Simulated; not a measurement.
The calculation used DFT PBE, scalar-relativistic, plane waves, PAW. All cells share a 420 eV cutoff and Γ-centred k meshes spaced at most about 0.3 Å⁻¹ (about 0.25 or finer for metals, 2π included). No spin polarisation.

Temperature and zero-point effects are left out.

Question: Order these relaxed structures of W2CN4 by energy, lowest first, with the energy over the lowest of them.
1.

```cif
data_structure
_symmetry_space_group_name_H-M 'Fd-3m:1'
_symmetry_Int_Tables_number 227
_cell_length_a 7.9416
_cell_length_b 7.9416
_cell_length_c 7.9416
_cell_angle_alpha 90.000
_cell_angle_beta 90.000
_cell_angle_gamma 90.000
_cell_volume 500.87
loop_
_atom_site_label
_atom_site_type_symbol
_atom_site_symmetry_multiplicity
_atom_site_Wyckoff_symbol
_atom_site_fract_x
_atom_site_fract_y
_atom_site_fract_z
_atom_site_occupancy
W1 W 16 d 0.37500 0.62500 0.37500 1
C1 C 8 a 0.50000 0.00000 0.50000 1
N1 N 32 e 0.60925 0.10925 0.39075 1
```

2.

```cif
data_structure
_symmetry_space_group_name_H-M 'P-6m2'
_symmetry_Int_Tables_number 187
_cell_length_a 2.9581
_cell_length_b 2.9581
_cell_length_c 10.9617
_cell_angle_alpha 90.000
_cell_angle_beta 90.000
_cell_angle_gamma 120.000
_cell_volume 83.07
loop_
_atom_site_label
_atom_site_type_symbol
_atom_site_symmetry_multiplicity
_atom_site_Wyckoff_symbol
_atom_site_fract_x
_atom_site_fract_y
_atom_site_fract_z
_atom_site_occupancy
W1 W 2 h 0.33333 0.66667 0.75169 1
C1 C 1 a 0.00000 0.00000 0.00000 1
N1 N 2 g 0.00000 0.00000 0.65626 1
N2 N 2 g 0.00000 0.00000 0.88549 1
```

3.

```cif
data_structure
_symmetry_space_group_name_H-M 'Pm'
_symmetry_Int_Tables_number 6
_cell_length_a 5.4098
_cell_length_b 2.8778
_cell_length_c 6.1919
_cell_angle_alpha 90.000
_cell_angle_beta 111.510
_cell_angle_gamma 90.000
_cell_volume 89.69
loop_
_atom_site_label
_atom_site_type_symbol
_atom_site_symmetry_multiplicity
_atom_site_Wyckoff_symbol
_atom_site_fract_x
_atom_site_fract_y
_atom_site_fract_z
_atom_site_occupancy
W1 W 1 a 0.97711 0.00000 0.97066 1
W2 W 1 b 0.10794 0.50000 0.54597 1
C1 C 1 b 0.43305 0.50000 0.84048 1
N1 N 1 a 0.89915 0.00000 0.61636 1
N2 N 1 b 0.70099 0.50000 0.92126 1
N3 N 1 a 0.11121 0.00000 0.31452 1
N4 N 1 b 0.26585 0.50000 0.95586 1
```

Answer: 1 (0 meV/atom), 3 (100 meV/atom), 2 (133 meV/atom). Forms: cell 1 Fd-3m; cell 3 Pm; cell 2 P-6m2. All come from invented guesses. Even the lowest of the cells shown lies +0.04 eV/atom against the elements.

Weakly bound directions are ill-defined at this level, which has no dispersion term (P-6m2), and this can change margins and order among such cells. These runs have no spin–orbit coupling, which can matter for W. Cells relaxed within their symmetry can be saddle points. Some types were kept out of the candidates beforehand, so the set may lack a known form.
